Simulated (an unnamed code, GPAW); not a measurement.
TlCl: GLLB-SC, run from Python

These are simulated results from GPAW 26.7.0, not measurements. The cell was built from a prototype and was relaxed with r2SCAN in plane waves (unnamed code). Not every such cell is a known phase. All runs are without spin polarisation.

The symmetry is Fm-3m (No. 225, cubic); conventional cell a = 6.433 Å, 33.27 Å³ an atom. Tl is surrounded by 6 Cl at 3.22 Å; Cl is surrounded by 6 Tl at 3.22 Å.

GLLB-SC is a model potential. Its fundamental gap is the Kohn-Sham gap plus a derivative discontinuity, which the script evaluates at the band edges among the listed k points. Its total energy isn't variational and serves nothing here.

The script, run.py:

```python
import json
from ase import Atoms
from gpaw import GPAW, PW, FermiDirac

atoms = Atoms(['Tl', 'Cl'],
              cell=[[0.0, 3.216356, 3.216356], [3.216356, -0.0, 3.216356], [3.216356, 3.216356, 0.0]],
              scaled_positions=[[-0.0, 0.0, 0.0], [0.5, 0.5, 0.5]],
              pbc=True)
calc = GPAW(mode=PW(400), xc='GLLBSC', kpts={'size': (4, 4, 4), 'gamma': True},
            occupations=FermiDirac(0.02), maxiter=100, legacy_gpaw=True, txt='gpaw.txt')
atoms.calc = calc
res = {'energy': atoms.get_potential_energy(force_consistent=True)}
res['electrons'] = calc.get_number_of_electrons()
res['k'] = calc.get_ibz_k_points().tolist()
res['levels'] = [calc.get_eigenvalues(kpt=i).tolist() for i in range(len(res['k']))]
points = [[0.0, 0.0, 0.0], [0.5, 0.0, 0.5], [0.625, 0.25, 0.625], [0.375, 0.375, 0.75], [0.5, 0.5, 0.5], [0.5, 0.25, 0.75], [0.0, 0.0, 0.5]]
bands = calc.fixed_density(kpts=points, symmetry='off', nbands=round(res['electrons']) // 2 + 6, convergence={'bands': -2}, txt='bands.txt')
res['points'] = [bands.get_eigenvalues(kpt=i).tolist() for i in range(len(points))]
homo, lumo = bands.get_homo_lumo()
potential = calc.hamiltonian.xc.response.calculate_discontinuity_potential(homo, lumo)
res['discontinuity'] = bands.hamiltonian.xc.response.calculate_discontinuity(potential)
json.dump(res, open('results.json', 'w'))
print('free energy (eV):', round(res['energy'], 5))
```

Command: `python run.py`.

The log gpaw.txt, trimmed of paths, versions and times, then the last line on the terminal. An iter line gives the energy in eV and the logarithms of the changes of orbitals (plane waves alone) and density (c: converged):

```
___ ___ ___ _ _ _
 |   |   |_  | | | |

 | | | | | . | | | |

 |__ |  _|___|_____|  26.7.0
 |___|_|

Input parameters:
  kpts: {gamma: True,
         size: (4, 4, 4)}
  maxiter: 100
  mode: {ecut: 400.0,
         name: pw}
  occupations: {fixmagmom: False,
                name: fermi-dirac,
                width: 0.02}
  xc: GLLBSC

System changes: positions, numbers, cell, pbc, initial_charges, initial_magmoms

Initialize ...

species:
  Tl:
    name:    Thallium
    Z:       81.0
    valence: 13
    core:    68
    charge:  0.0  # [|e|]
    compensation charges:
      type: gauss
      rc: 0.38  # [Å]
      lmax: 2
    cutoffs:
      filter: 2.11  # [Å]
      core: 2.55  # [Å]
    projectors
    | kind |    occ | energy [eV] | rcut [Å] |

    |------|--------|-------------|----------|

    |   6s |  2.000 |      -9.910 |    1.212 |

    |   6p |  1.000 |      -2.880 |    1.270 |

    |   5d | 10.000 |     -16.502 |    1.191 |

    |    s |        |      17.302 |    1.212 |

    |    p |        |      24.332 |    1.270 |

    |    d |        |      10.709 |    1.191 |

    Using partial waves for Tl as LCAO basis

  Cl:
    name:    Chlorine
    Z:       17.0
    valence: 7
    core:    10
    charge:  0.0  # [|e|]
    compensation charges:
      type: gauss
      rc: 0.25  # [Å]
      lmax: 2
    cutoffs:
      filter: 1.40  # [Å]
      core: 1.49  # [Å]
    projectors
    | kind |    occ | energy [eV] | rcut [Å] |

    |------|--------|-------------|----------|

    |   3s |  2.000 |     -24.525 |    0.794 |

    |   3p |  5.000 |     -12.463 |    0.794 |

    |    s |        |       2.686 |    0.794 |

    |    p |        |      14.748 |    0.794 |

    |    d |        |       0.000 |    0.794 |

    Using partial waves for Cl as LCAO basis

Reference energy: -562435.851215  # eV

Spin-paired calculation

Convergence criteria:
 Maximum [total energy] change in last 3 cyles: 0.0005 eV / valence electron
 Maximum integral of absolute [dens]ity change: 0.0001 electrons / valence electron
 Maximum integral of absolute [eigenst]ate change: 4e-08 eV^2 / valence electron
 Maximum number of scf [iter]ations: 100
 (Square brackets indicate name in SCF output, whereas a 'c' in
 the SCF output indicates the quantity has converged.)

Symmetries present (total): 48

  ( 1  0  0)  ( 1  0  0)  ( 1  0  0)  ( 1  0  0)  ( 1  0 -1)  ( 1  0 -1)
  ( 1  0 -1)  ( 1 -1  0)  ( 0  1  0)  ( 0  0  1)  ( 1  0  0)  ( 1 -1  0)
  ( 1 -1  0)  ( 1  0 -1)  ( 0  0  1)  ( 0  1  0)  ( 1 -1  0)  ( 1  0  0)

  ( 1  0 -1)  ( 1  0 -1)  ( 1 -1  0)  ( 1 -1  0)  ( 1 -1  0)  ( 1 -1  0)
  ( 0  1 -1)  ( 0  0 -1)  ( 1  0  0)  ( 1  0 -1)  ( 0 -1  1)  ( 0 -1  0)
  ( 0  0 -1)  ( 0  1 -1)  ( 1  0 -1)  ( 1  0  0)  ( 0 -1  0)  ( 0 -1  1)

  ( 0  1  0)  ( 0  1  0)  ( 0  1  0)  ( 0  1  0)  ( 0  1 -1)  ( 0  1 -1)
  ( 1  0  0)  ( 0  1 -1)  ( 0  0  1)  (-1  1  0)  ( 1  0 -1)  ( 0  1  0)
  ( 0  0  1)  (-1  1  0)  ( 1  0  0)  ( 0  1 -1)  ( 0  0 -1)  (-1  1  0)

  ( 0  1 -1)  ( 0  1 -1)  ( 0  0  1)  ( 0  0  1)  ( 0  0  1)  ( 0  0  1)
  ( 0  0 -1)  (-1  1  0)  ( 1  0  0)  ( 0  1  0)  ( 0 -1  1)  (-1  0  1)
  ( 1  0 -1)  ( 0  1  0)  ( 0  1  0)  ( 1  0  0)  (-1  0  1)  ( 0 -1  1)
[... 2 lines left out ...]
  ( 1  0 -1)  ( 0  1 -1)  ( 0 -1  0)  (-1  0  0)  ( 1 -1  0)  ( 0  0  1)
  ( 0  1 -1)  ( 1  0 -1)  (-1  0  0)  ( 0 -1  0)  ( 0 -1  0)  (-1  0  1)

  ( 0 -1  1)  ( 0 -1  1)  ( 0 -1  0)  ( 0 -1  0)  ( 0 -1  0)  ( 0 -1  0)
  ( 0 -1  0)  (-1  0  1)  ( 1 -1  0)  ( 0  0 -1)  ( 0 -1  1)  (-1  0  0)
  ( 1 -1  0)  ( 0  0  1)  ( 0 -1  1)  (-1  0  0)  ( 1 -1  0)  ( 0  0 -1)

  (-1  1  0)  (-1  1  0)  (-1  1  0)  (-1  1  0)  (-1  0  1)  (-1  0  1)
  ( 0  1  0)  ( 0  1 -1)  (-1  0  1)  (-1  0  0)  ( 0  0  1)  ( 0 -1  1)
  ( 0  1 -1)  ( 0  1  0)  (-1  0  0)  (-1  0  1)  ( 0 -1  1)  ( 0  0  1)

  (-1  0  1)  (-1  0  1)  (-1  0  0)  (-1  0  0)  (-1  0  0)  (-1  0  0)
  (-1  1  0)  (-1  0  0)  ( 0  0 -1)  ( 0 -1  0)  (-1  1  0)  (-1  0  1)
  (-1  0  0)  (-1  1  0)  ( 0 -1  0)  ( 0  0 -1)  (-1  0  1)  (-1  1  0)

64 k-points: 4 x 4 x 4 Monkhorst-Pack grid + [1/8,1/8,1/8]
8 k-points in the irreducible part of the Brillouin zone
       k-points in crystal coordinates                weights
   0:     0.00000000    0.00000000    0.00000000          1/64
   1:     0.25000000    0.25000000    0.00000000          6/64
   2:     0.25000000    0.25000000    0.25000000          8/64
   3:     0.50000000    0.25000000   -0.25000000          6/64
   4:     0.50000000    0.25000000    0.25000000         12/64
   5:     0.50000000    0.50000000    0.00000000          3/64
   6:     0.50000000    0.50000000    0.25000000         24/64
   7:     0.50000000    0.50000000    0.50000000          4/64

Wave functions: Plane wave expansion
  Cutoff energy: 400.000 eV
  Number of coefficients (min, max): 1194, 1243
  Pulay-stress correction: 0.000000 eV/Ang^3 (de/decut=0.000000)
  Using FFTW library
  ScaLapack parameters: grid=1x1, blocksize=None
  Wavefunction extrapolation:
    Improved wavefunction reuse through dual PAW basis

Occupation numbers: Fermi-Dirac:
  width: 0.0200  # eV

Eigensolver
   Davidson(niter=2)

Densities:
  Coarse grid: 21*21*21 grid
  Fine grid: 42*42*42 grid
  Total Charge: 0.000000

Density mixing:
  Method: separate
  Backend: msr1
  Linear mixing parameter: 0.05
  old densities: 10
  Width of damping distribution: 1.1
  Damping of long wavelength oscillations: 20

Hamiltonian:
  XC and Coulomb potentials evaluated on a 42*42*42 grid
  Using the GLLBSC Exchange-Correlation functional
  External potential:
    NoExternalPotential

XC parameters: GLLBSC functional being used consists of
  -----------------------------------------------------------------------
  | Weight | Module     | Description                                   |

  -----------------------------------------------------------------------
  |  1.000 | SCREENING  | GGA_X_PBE_SOL with 2 nearest neighbor stencil |

  |  1.000 | RESPONSE   | eps=0.0500 eV                                 |

  |  1.000 | XC         | GGA_C_PBE_SOL with 2 nearest neighbor stencil |

  -----------------------------------------------------------------------

Total number of cores used: 1

Number of atoms: 2
Number of atomic orbitals: 13
Number of bands in calculation: 13
Number of valence electrons: 20
Bands to converge: occupied

... initialized

Initializing position-dependent things.

Density initialized from atomic densities
Creating initial wave functions:
  13 bands from LCAO basis set
Positions:
   0 Tl     0.000000    0.000000    0.000000    ( 0.0000,  0.0000,  0.0000)
   1 Cl     3.216356    3.216356    3.216356    ( 0.0000,  0.0000,  0.0000)

Unit cell:
           periodic     x           y           z      points  spacing
  1. axis:    yes    0.000000    3.216356    3.216356    21     0.1769
  2. axis:    yes    3.216356   -0.000000    3.216356    21     0.1769
  3. axis:    yes    3.216356    3.216356    0.000000    21     0.1769

  Lengths:   4.548614   4.548614   4.548614
  Angles:   60.000000  60.000000  60.000000

Effective grid spacing dv^(1/3) = 0.1930

iter:   1    -8.598555
iter:   2    -7.086078   -1.09  -1.19
iter:   3    -7.206873   -2.08  -1.36
iter:   4    -6.631734   -1.50  -1.41
iter:   5    -6.858358   -2.25  -1.67
iter:   6    -6.735230   -2.67  -1.65
iter:   7    -6.577678   -2.43  -1.74
iter:   8    -6.575482   -3.47  -2.33
iter:   9    -6.558625   -4.65  -2.31
iter:  10    -6.547515   -4.48  -2.53
iter:  11    -6.534894   -4.75  -2.60
iter:  12    -6.524907   -5.36  -3.08
iter:  13    -6.525327c  -6.22  -3.59
iter:  14    -6.525943c  -6.71  -3.78
iter:  15    -6.527628c  -7.02  -3.91
iter:  16    -6.527240c  -7.82c -4.42c

Converged after 16 iterations.

Energy contributions relative to reference atoms: (reference = -562435.851215)

Kinetic:        +16.399728
Potential:      -16.086304
External:        +0.000000
XC:              -7.050707
Entropy (-ST):   -0.000000
Local:           +0.210043
SIC:             +0.000000
--------------------------
Free energy:     -6.527240
Extrapolated:    -6.527240

GLLBSC response reference energy: 0.57055 eV (from HOMO)

Showing only first 2 kpts
 Kpt  Band  Eigenvalues  Occupancy
  0     8     -1.37176    2.00000
  0     9     -1.37173    2.00000
  0    10      7.95275    0.00000
  0    11      7.95298    0.00000

  1     8     -1.55556    2.00000
  1     9     -0.51616    2.00000
  1    10      5.15218    0.00000
  1    11      7.25933    0.00000

Fermi level: 1.29841

Gap: 3.079 eV
Transition (v -> c):
  (s=0, k=7, n=9, [0.50, 0.50, 0.50]) -> (s=0, k=7, n=10, [0.50, 0.50, 0.50])
No difference between direct/indirect transitions

free energy (eV): -6.52724
```

The gap in the log is over the mesh alone; results.json adds the listed points. GLLB-SC gives a gap of 4.39 eV (3.079 eV Kohn-Sham over the listed points plus 1.315 eV discontinuity). On the same cell, plane-wave PBE (unnamed code, 8×8×8 k points and the special points) gives a gap of 2.41 eV and r2SCAN a gap of 2.71 eV; on shared hosts these took about 2.2 and 6 core-seconds on the 2-atom cell. Spin-orbit coupling, left out in all these runs, can cut or reorder the gap by tenths of an eV, up to about 1 eV with Pb or Bi.

Spin-orbit coupling is left out; in compounds of Pb, Bi, Tl or Hg it can lower a gap by up to about 1 eV, split its edges or invert the bands.
